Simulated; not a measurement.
**LaTe₂ (UAs2-type structure)**

Method: PBE with spin–orbit coupling; two-component spinors; PAW, 420 eV, Γ-centred 6×6×4 mesh, 0.05 eV Gaussian smearing; PAW files: the program's generated set soft_2.

```xyz
6
Lattice="4.5806 0.0000 0.0000 0.0000 4.5806 0.0000 0.0000 0.0000 9.2472" Properties=species:S:1:pos:R:3 pbc="T T T"
La    2.2903    0.0000    2.5244
La    0.0000    2.2903    6.7228
Te    2.2903    0.0000    5.8649
Te    0.0000    2.2903    3.3823
Te    0.0000    0.0000    0.0000
Te    2.2903    2.2903    0.0000
```

The start was a prototype's sites filled with these elements; the Crystallography Open Database holds the compound in this structure.

The run above is the reference. The same cell was run again with other input settings; several of them aren't fit for production, so the rows show the settings' effect and aren't properties of the material.

```tsv
keys changed	outcome	ΔE (meV/atom)	P (GPa)	gap on the mesh (eV)	cell moment (μB)	largest force component (eV/Å)	SCF iterations	rough core-seconds	new warnings
none (reference)	converged	0.0	-0.1	metal	0.00 (no moment typed)	0.009	–	–	–
scf.n_extra_bands: 8; scf.occupations.width: 0.05 → null; scf.occupations.method: "gaussian" → "tetrahedron_uncorrected"; basis.ecutwfc: 420 → "700 eV"	converged	32.1	0.0	metal	0.00 (no moment typed)	0.005	12	400	band table not solved further
hamiltonian.hubbard: {"sites": [{"species": "La", "l": "f", "u_eff": 5.0}], "double_counting": "amf"}	converged	–	-0.1	metal	0.00 (no moment typed)	0.008	11	400	filled band counts differ across k points
hamiltonian.xc: "pbe" → "pbesol"	converged	–	-2.8	metal	0.00 (no moment typed)	0.040	11	210	–
kpoints.mp_grid.grid: [6, 6, 4] → [8, 8, 5]; basis.xc_grid: 1; scf.initial_density.chi_scale: 0.1	converged	-2.1	-0.1	metal	0.00 (no moment typed)	0.028	10	280	–
basis.ecutwfc: 420 → "18.4 Ry"	converged	633.4	-0.1	metal	0.00 (no moment typed)	0.006	11	100	cutoff below recommended
```

ΔE is the energy with the smearing extrapolated to zero. It is left out where the change alters the Hamiltonian or the spin treatment. The varied runs start from atomic densities (corrected by the program's trained start where that serves), with the default search for lower states unless a row changes it.

**Question.** What happens with these changes: accuracy: "medium"; hamiltonian.xc: "pbe" → "lda"; scf.mixing.preconditioner: "none"?

**Answer.** outcome converged, P (GPa) -4.0, gap on the mesh (eV) metal, cell moment (μB) 0.00 (no moment typed), largest force component (eV/Å) 0.050, SCF iterations 18, rough core-seconds 400.

Hardware used for the timed runs behind this: 4 threads of Arm Neoverse V2. The hosts were shared, and the program was a development build.
